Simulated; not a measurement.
An input (plane waves, PAW) for ZrB (rocksalt structure) that has something wrong with it:

```yaml
crystal:
  lattice:
    - [0.0, 2.452121716, 2.452121716]
    - [2.452121716, 0.0, 2.452121716]
    - [2.452121716, 2.452121716, 0.0]
  atoms:
    - { symbol: Zr, position: [0.5, 0.5, 0.5] }
    - { symbol: B, position: [0.0, 0.0, 0.0] }
basis:
  ecutwfc: 420
  ecutrho_ratio: 4
kpoints:
  mp_grid: { grid: [12, 12, 12] }
hamiltonian:
  xc: pbe
scf:
  occupations: { method: gaussian, width: 0.05 }
  conv_thr: 60
  max_iter: 60
output:
  forces: true
  stress: true
```

Launched as:
```sh
dft run input.yaml --threads 2 --pin off --max-ram 2662MiB --backend cpu --events-out ev --progress --plain --runs-dir out
```

Q: What is wrong with it?

A: A keyword of another program. Against the sound input: scf.conv_thr: 60 (the cap on iterations is only a precaution).

What the program printed:

```
Error: YAML parse error: error: line 18 column 3: unknown field `conv_thr`, expected one of max_iter, algorithm, n_extra_bands, self_checks, convergence, lower_state_search, omitted_lower_state_checks, lower_solution_reach, mixing, occupations, eigensolver, initial_density, exx
  --> <input>:18:3
   |
```

The input was refused before any iteration. It ran for 0.02 s on 2 threads of Arm Neoverse V1, on a shared host, peak memory 0.021 GiB. The run before the change (PBE, 420 eV, 12×12×12 mesh) gave:

```tsv
run	P (GPa)	gap on the mesh (eV)	cell moment (μB)	largest force component (eV/Å)
sound	0.0	metal	–	0.000
```

The compound is reported in the structure type of the start.

Of that run: The cell is a metal with an odd number of electrons, and spin polarisation wasn't tried.
